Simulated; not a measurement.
Two states of CrCuO$_{2}$

```
CELL_PARAMETERS angstrom
2.76841 0.00000 0.00000
-1.38421 2.39752 0.00000
0.00000 0.00000 11.07041
ATOMIC_POSITIONS crystal
Cr 0.33330 0.66670 0.25000
Cr 0.66660 0.33330 0.75000
Cu 0.00000 0.00000 0.00000
Cu 0.00000 0.00000 0.50000
O 0.33330 0.66670 0.08430
O 0.66660 0.33330 0.58430
O 0.33330 0.66670 0.41570
O 0.66670 0.33340 0.91570
```

Single point with PBE, with U_eff = 4.9 eV on Cu d (all-electron-ortho-atomic projectors). Cutoff 420 eV, PAW datasets, 10×10×2 Γ-centred k mesh, fermi-dirac filling (width 0.1 eV).

State A: Cr1 down, Cr2 down, Cu3 up, Cu4 up (collinear spin). State B: Cr1 up, Cr2 down, Cu3 up, Cu4 up (collinear spin).

**Question.** Which state is lower, and how do they differ?

**Answer.** State A is lower by 37.1 meV an atom at zero smearing; in free energy at this smearing B lies +34.9 meV an atom from A.

```csv
state,free energy (meV/atom),largest moment in a small sphere (μB),net moment (μB/cell),gap on mesh (eV),pressure (GPa),largest force (eV/Å)
A,0.0,1.54,1.78,metal,47.3,4.59
B,34.9,1.52,1.32,metal,46.3,4.91
```

Origin: a known structure type with other elements, at an estimated volume, so it need not be a known compound. Caveats: another magnetic order, which this cell may not hold, can open a gap; atoms or cell far from equilibrium.

Timing: of two timed runs behind this (inputs of 8 atoms), the shorter needed 2.9 min of wall time and the longer 3.2 min, on one thread (processor not recorded). The program was a development build.
